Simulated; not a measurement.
Two free-standing sheets computed with an electronic-structure code: MgCl2 (1T monolayer, relaxed with r2SCAN, a = 3.640 Å); MoGe2As4 (MoSi2N4-type monolayer, relaxed with r2SCAN, a = 3.662 Å). Levels count from the vacuum; they are Kohn-Sham or hybrid levels of free sheets, without interface dipoles, strain from stacking or quasiparticle shifts. The cells were built from prototypes, so some may not be known phases; spin polarisation is off.

| level | MgCl2 valence top (eV) | MgCl2 conduction bottom (eV) | MoGe2As4 valence top (eV) | MoGe2As4 conduction bottom (eV) |
| --- | --- | --- | --- | --- |
| PBE | -8.26 | -2.17 | -4.96 | -4.48 |
| r2SCAN | -8.67 | -1.63 | -5.17 | -4.62 |
| HSE06 | -9.23 | -1.75 | -5.32 | -4.56 |
| PBE0 | -9.62 | -1.42 | -5.61 | -4.28 |

(1) Work out the band offsets of the pair with HSE06.

(2) Which type of alignment is that, and where do carriers collect?

(3) What is the lattice mismatch?

(4) Do the edges of MoGe2As4 straddle the water redox levels at pH 0, −4.44 and −5.67 eV?

## Answers

(1) Valence offset: -5.32 − (-9.23) = 3.91 eV, with MoGe2As4 on top. Conduction offset: |-1.75 − (-4.56)| = 2.81 eV, with MoGe2As4 lower.

(2) Type I: both edges of MoGe2As4 lie inside the gap of MgCl2, so electrons and holes collect in MoGe2As4. All levels in the table give this type.

(3) (3.662 − 3.640)/3.640 = +0.6 %, small enough for a commensurate stack with little strain.

(4) The conduction bottom, -4.56 eV, lies 0.12 eV below H⁺/H₂, and the valence top, -5.32 eV, 0.35 eV above O₂/H₂O: no.

Spin-orbit coupling is left out.

Where an edge lies off the special points, it is a point of the mesh or the k point where a search put PBE's edge or least direct gap, reused for the other functionals, whose own edges may lie a little apart; PBE's own value is read along its path and can be a few hundredths of an eV high.

The meshes of the hybrids are coarse, so their gaps aren't converged to the digits shown.

For some runs the program warns that the potential is rough where the density is thin, which bears on empty states near the vacuum.

Timing: 12 timed runs behind this (inputs of 3 to 7 atoms) took 4.2 s to 11 min of wall time each (median 18 s), on 2 to 4 threads of AMD EPYC 7R13 (Zen 3) or AMD EPYC 9R45 (Zen 5), plus one NVIDIA H100 GPU for 4 of the runs. Of these: PBE band structure (2 runs), 4.2 to 11 s each on 2 to 4 threads; HSE06 single point (2 runs), 27 s to 11 min each on 2 to 4 threads, plus one NVIDIA H100 GPU for one of the runs. The times give a sense of scale, and aren't a controlled comparison. The hosts were shared, so the times are rough. The program was a development build.
